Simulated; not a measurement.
## Zn2SeS (ordering on rocksalt) by several functionals

All numbers come from an electronic-structure code. The calculation is non-magnetic, and the structure need not be a phase that has been made.

An ordered 4-atom cell of Zn2SeS on the rocksalt lattice (P4/mmm), relaxed with r2SCAN. The symmetry is P4/mmm (No. 123, tetragonal); a = 3.675 Å, c = 5.192 Å in the conventional setting, 17.53 Å³ an atom. S has 6 Zn at 2.60 Å; Zn has 2 S at 2.60 Å and 4 Se at 2.60 Å; Se has 6 Zn at 2.60 Å; Zn has 2 Se at 2.60 Å and 4 S at 2.60 Å.

```cif
data_structure
_symmetry_space_group_name_H-M 'P 1'
_symmetry_Int_Tables_number 1
_cell_length_a 3.6748
_cell_length_b 3.6748
_cell_length_c 5.1916
_cell_angle_alpha 90.000
_cell_angle_beta 90.000
_cell_angle_gamma 90.000
_cell_volume 70.11
loop_
_atom_site_label
_atom_site_type_symbol
_atom_site_fract_x
_atom_site_fract_y
_atom_site_fract_z
_atom_site_occupancy
S1 S 0.00000 0.00000 0.00000 1
Zn1 Zn 0.00000 0.00000 0.50000 1
Se1 Se 0.50000 0.50000 0.50000 1
Zn2 Zn 0.50000 0.50000 0.00000 1
```

Relaxed lattice by functional, symmetry kept:

| functional | k mesh | a (Å) | c (Å) | volume (Å³/atom) |
| --- | --- | --- | --- | --- |
| PBE | 6×6×6 | 3.711 | 5.231 | 18.01 |
| r2SCAN | 6×6×4 | 3.675 | 5.192 | 17.53 |

On this one geometry the levels give:
```tsv
level	k mesh	gap (eV)	kind	edges	least direct gap (eV)	rough cost
PBE	8×8×6	none (overlap 0.90)	–	–	–	10 core-seconds
PBE+SOC	8×8×6	none (overlap 0.96)	–	–	–	60 core-seconds
r2SCAN	8×8×6	none (overlap 0.48)	–	–	–	19 core-seconds
```
All runs use a smearing of 0.02 eV.
Wave cutoffs: 420 eV, 500 eV (r2SCAN).
Costs come from shared machines and give only the order; PBE's includes the band path. The runs had 2 threads of Arm Neoverse V2, on a shared host.

With r2SCAN the bands overlap by 0.48 eV (counted from 1, band 23 peaks at R and band 24 bottoms out at M): no gap. With PBE+SOC the bands overlap by 0.96 eV (counted from 1, band 46 peaks at R and band 47 bottoms out at M): no gap.

No level opens a gap, but no hybrid is among them, and semilocal functionals can close a real gap.

Only the levels marked +SOC include spin-orbit coupling.

Overlapping bands make a metal at that level, for which these meshes are coarse; small forces, stresses and energy differences are uncertain.
